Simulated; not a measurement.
# Strain and the gap of InGaP2 (ordering on zincblende)

InGaP2 as one 4-atom ordering (P-4m2) on the zincblende lattice, relaxed with r2SCAN in a plane-wave code. It is tetragonal, P-4m2 (No. 115); a = 4.004 Å, c = 5.713 Å in the conventional setting, 22.90 Å³ an atom. Ga is surrounded by 4 P at 2.39 Å; P is surrounded by 2 Ga at 2.39 Å and 2 In at 2.53 Å; In is surrounded by 4 P at 2.53 Å.

The axes x, y and z are those of this cell:
```yaml
crystal:
  lattice:
    - [4.00433, 0.00000, 0.00000]
    - [0.00000, 4.00433, 0.00000]
    - [0.00000, 0.00000, 5.71260]
  atoms:
    - { symbol: Ga, position: [0.00000, 0.00000, 0.00000] }
    - { symbol: P, position: [0.00000, 0.50000, 0.22865] }
    - { symbol: In, position: [0.50000, 0.50000, 0.50000] }
    - { symbol: P, position: [0.50000, 0.00000, 0.77135] }
```

Unstrained: The PBE gap is direct at Γ: 0.922 eV. r2SCAN gives a direct gap of 1.360 eV at Γ. The HSE06 gap is direct at Γ: 1.777 eV. Meshes: PBE 6×6×4, r2SCAN 6×6×4, HSE06 4×4×4. Strains are changes of length per length. After each strain the atoms were relaxed again with r2SCAN within the symmetry that the strain leaves, so tilts or polar shifts that break it weren't tested; points keep the names that they have in the unstrained zone. Note: simulated data, non-magnetic, for a generated structure that need not be the stable one.

Changes of the least gap in eV (an overlap counts as a negative gap):

| strain | volume change (%) | space group | PBE | r2SCAN | HSE06 | energy rise, r2SCAN (meV/atom) |
| --- | --- | --- | --- | --- | --- | --- |
| biaxial -2.1 % in x and y, z held | -4.2 | P-4m2 | +0.222 | +0.229 | +0.245 | 11.3 |
| uniaxial -1.55 % along x | -1.6 | Pmm2 | +0.017 | +0.013 | +0.021 | 2.5 |

Biaxial -2.1 % in x and y, z held. HSE06: the gap goes from 1.777 to 2.022 eV (+0.245 eV); with r2SCAN the top three valence levels at Γ, grouped 2+1 from the top over 185 meV, become 2+1 over 312 meV. Stress change with r2SCAN, compression positive: xx +3.97, yy +3.97, zz +2.71 GPa.

Uniaxial -1.55 % along x, other directions held. HSE06: the gap goes from 1.777 to 1.798 eV (+0.021 eV); with r2SCAN the top three valence levels at Γ, grouped 2+1 from the top over 185 meV, become 1+1+1 over 295 meV. Stress change with r2SCAN, compression positive: xx +2.30, yy +0.48, zz +0.92 GPa.

No spin-orbit coupling is included; it can move band edges with weight on the heavy atoms by tenths of an eV.

The meshes of the hybrids are coarse, so their gaps aren't converged to the digits shown.

The splittings at Γ are without spin-orbit coupling, which regroups them where it is of like size or larger.

Wall times with 4 atoms in the input: PBE single point (2 runs), 4.5 to 7.2 s each on 4 threads; PBE band structure, 8 s on 2 threads; r2SCAN single point (3 runs), 11 to 14 s each on 2 to 4 threads; PBE relaxation, 20 s on 2 threads; r2SCAN relaxation, 40 s on 2 threads; HSE06 single point (3 runs), 86 s to 1.7 min each on 2 to 4 threads. They ran on Arm Neoverse V1 (where recorded). Launch command of the longest: `dft run input.yaml --threads 4 --pin off --max-ram 3686MiB --backend cpu --events-out ev --progress --plain --runs-dir out`. The times give a sense of scale, and aren't a controlled comparison. Some hosts were shared, and the program was a development build.
